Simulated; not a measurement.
The calculation used an electronic-structure code, DFT PBE, scalar-relativistic, plane waves, PAW. Cutoff 420 eV, Γ-centred meshes of about 0.25 Å⁻¹ or finer for metals and 0.3 Å⁻¹ for insulators (2π included), Gaussian smearing. Collinear spin where magnetic atoms keep a moment.

Relaxed structures of HfMoO4, with energies over the first row. Coordination counts O atoms around Hf and Mo (those within 1.25 times the shortest such distance or 1.15 times the sum of covalent radii).

| # | form | sites | V (Å³/atom) | coordination | ΔE (meV/atom) | moments |
| --- | --- | --- | --- | --- | --- | --- |
| 1 | Cmmm | Hf 2c; Mo 2a; O 4j, 4g | 12.3 | Hf 6, Mo 6 | 0 | ferromagnetic moments up to 1.1 μB |
| 2 | P-3m1 | Hf 1a; Mo 1b; O 2d, 2d | 16.2 | Hf 6, Mo 6 | 171 | ferromagnetic moments up to 1.2 μB |

A further structure, relaxed alike (ferromagnetic moments up to 1.3 μB):

```xyz
6
Lattice="3.5600 0.0000 0.0000 0.0000 3.5600 0.0000 0.0000 0.0000 5.0212" Properties=species:S:1:pos:R:3 pbc="T T T"
Hf    0.0000    0.0000    0.0000
Mo    1.7800    1.7800    2.5106
O     1.7800    0.0000    3.7434
O     0.0000    1.7800    1.2778
O     1.7800    0.0000    1.2778
O     0.0000    1.7800    3.7434
```

Problem. Place it among the others.

Solution. It falls between rows 1 and 2, 56 meV/atom above row 1, with space group P4/mmm (No. 123) and 10.6 Å³/atom. Counting O atoms around Hf and Mo, this cell has Hf 8, Mo 8 and row 1 has Hf 6, Mo 6. Hf is surrounded by 8 O at 2.19 Å, 8 Mo at 3.56 Å and 4 Hf at 3.56 Å; Mo is surrounded by 8 O at 2.17 Å, 8 Hf at 3.56 Å and 4 Mo at 3.56 Å; around O lie 2 Mo at 2.17 Å, 2 Hf at 2.19 Å and 6 O at 2.47–2.56 Å.

Weakly bound directions are ill-defined at this level, which has no dispersion term (P-3m1), and this can change margins and order among such cells. These runs have no spin–orbit coupling, which can matter for Hf. Another magnetic order may lie lower. Cells relaxed within their symmetry can be saddle points.

Timing: 3 of the runs behind this (PBE cell relaxation; inputs of 6 atoms) needed 2.7 to 5.2 min of wall time each, on one thread of Intel Xeon at 2.5 GHz (Skylake/Cascade Lake). Launch command: `dft run input.yaml --threads 1 --pin off --max-ram 2560MiB --backend cpu --events-out ev --progress --plain --runs-dir out`. The hosts were shared with other jobs. The program was a development build.
